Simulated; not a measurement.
## Ligand exchange: C2H5ClSi + C4H10O → C2H6OSi + C4H9Cl

Species: C2H5ClSi `C=C[SiH2]Cl`, singlet; C4H10O (1-butanol) `CCCCO`, singlet; C2H6OSi `C=C[SiH2]O`, singlet; C4H9Cl (1-chlorobutane) `CCCCCl`, singlet. The partners trade Cl for OH: Si–Cl and C–OH bonds give way to Si–OH and C–Cl.

Shapes, held fixed at every level: PBE0-D4/def2-TZVP. Flexible molecules stand in one conformer, not always the lowest. Programs: an electronic-structure code. The zero-point and thermal change to 298 K, harmonic and unscaled (PBE0-D4/def2-TZVP), is -3.1 kJ/mol.

```csv
level,kind,ΔH(298 K) (kJ/mol),less CCSD(T)/CBS estimate,core time (sum over the molecules)
PBE-D4/def2-TZVPP,GGA,-18.2,+6.4,41 s
PBE0-D4/def2-TZVPP,global hybrid,-17.7,+6.9,43 s
r2SCAN0-D4/def2-TZVPP,global hybrid,-21.3,+3.3,75 s
MP2/def2-TZVPP,perturbation theory,-27.0,-2.4,–
CCSD/def2-SVP,coupled cluster or CI,-7.1,+17.5,–
CCSD(T)/def2-TZVPP,coupled cluster or CI,-23.9,+0.7,81 min
CCSD(T)/CBS estimate,coupled cluster or CI,-24.6,0.0,87 min
```

The highest level, CCSD(T)/CBS estimate, gives ΔH(298 K) = -24.6 kJ/mol; the levels span -27.0 to -7.1. The column of differences is taken from that level and isn't an error. No measured value is set beside it here. The CBS estimate extrapolates MP2 from def2-TZVPP and def2-QZVPP and adds CCSD(T) − MP2 in the triple-zeta set, cores frozen. Core time is wall time times threads, on shared x86 and Arm servers, and rough.

Every level makes the exchange exothermic, with the best estimate at -24.6 kJ/mol: chlorine prefers carbon and hydroxyl prefers silicon. Replacing Cl by OH strengthens the bond to either centre, but more so at silicon. The electropositive silicon forms a strongly polar, short Si–O bond, with a further contribution from oxygen lone-pair donation into σ* orbitals on silicon. Since the reaction conserves the broad bond types, much of the correlation error should cancel, yet the change of partner at silicon leaves a visible dependence on method. PBE and PBE0 nearly coincide, so exact exchange alone has little effect on this balance, while r2SCAN0 comes closer to the coupled-cluster reference. The outlier, CCSD/def2-SVP, combines a small basis with missing triples, and probably owes much of its deviation to poor polarisation of the bonds at silicon. The favourable enthalpy doesn't establish a practical route to the silanol, because chlorosilanes and alcohols ordinarily react by O–H cleavage to give alkoxysilanes and HCl.

Wall-clock times with 9 to 15 atoms in the input, where recorded: PBE-D4/def2-TZVPP single point (4 runs), 1.6 to 5.5 s each; PBE0-D4/def2-TZVPP single point (4 runs), 1.9 to 5.5 s each; CCSD(T)/def2-SVP single point (4 runs), 2.6 to 11 s each; r2SCAN0-D4/def2-TZVPP single point (4 runs), 2.9 to 9.5 s each; CCSD(T)/def2-TZVPP single point (4 runs), 1.7 to 16 min each; PBE0-D4/def2-TZVP vibrational analysis (4 runs), 2 to 4 min each. They ran on 2 to 4 threads of Arm Neoverse V1 or Intel Xeon 6975P-C (where recorded). Launch command of the longest: `dft run in.yaml --threads 4 --pin off --events-out ev --progress --plain --max-ram 10444MiB`. Each time covers all that its run computed. Some hosts were shared, and the program was a development build.
